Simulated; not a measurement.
This guess for LaSb is about to be relaxed.

```
CELL_PARAMETERS angstrom
4.25803 0.00000 0.00000
-2.12902 3.68757 0.00000
0.00000 0.00000 14.24193
ATOMIC_POSITIONS crystal
La 0.33333 0.66667 0.12500
La 0.66667 0.33333 0.62500
La 0.33333 0.66667 0.37500
La 0.66667 0.33333 0.87500
Sb 0.00000 0.00000 0.00000
Sb 0.00000 0.00000 0.50000
Sb 0.66667 0.33333 0.25000
Sb 0.33333 0.66667 0.75000
```

Level of theory: DFT PBE, scalar-relativistic, plane waves, PAW. Cutoff 420 eV, Gaussian smearing, Γ-centred meshes. Cell and atoms relax first on a coarse mesh, the cell is then made exact in the group found at 0.06 to 0.08 Å, and last on a converged mesh; the steps can't lower the symmetry of their start. No spin polarisation.

A guess keeps its type if space group and coordination stay and the shape of the cell changes little (axis ratios within about 15 %, angles within 6°); the volume may change.

Task: Will the relaxed cell still be of the starting type?

Result: It keeps its type. The symmetry stays P6_3/mmc (No. 194). The volume per atom grows by 28.2 %, from 28.0 to 35.8 Å³. The shortest distance goes from 3.04 Å (La–Sb) to 3.27 Å (La–Sb). The ratio c/a of the conventional cell changes by a factor of 1.02. Counting neighbours within 15 % of an atom's shortest distance, the start has La 6, Sb 6 and the end La 6, Sb 6.

The last run used a 12×12×2 mesh (in the run's order of axes) for its 8-atom cell and Gaussian smearing of 0.10 eV. These runs have no spin–orbit coupling, which can matter for Sb. A later test with randomly moved atoms came back to the same energy, though modes that don't fit the test's cell weren't probed. Another cell of the same search, in Fm-3m, lies 78 meV/atom lower, so this cell isn't the stable form at this level.

Cost: 3 of the runs behind this (PBE cell relaxation; inputs of 2 to 8 atoms) took 15 s to 2.1 min of wall time each, on one thread of Intel Xeon 6975P-C (Granite Rapids). Launch command: `dft run input.yaml --threads 1 --pin off --max-ram 2560MiB --backend cpu --events-out ev --progress --plain --runs-dir out`. The hosts were shared, and the program was a development build.
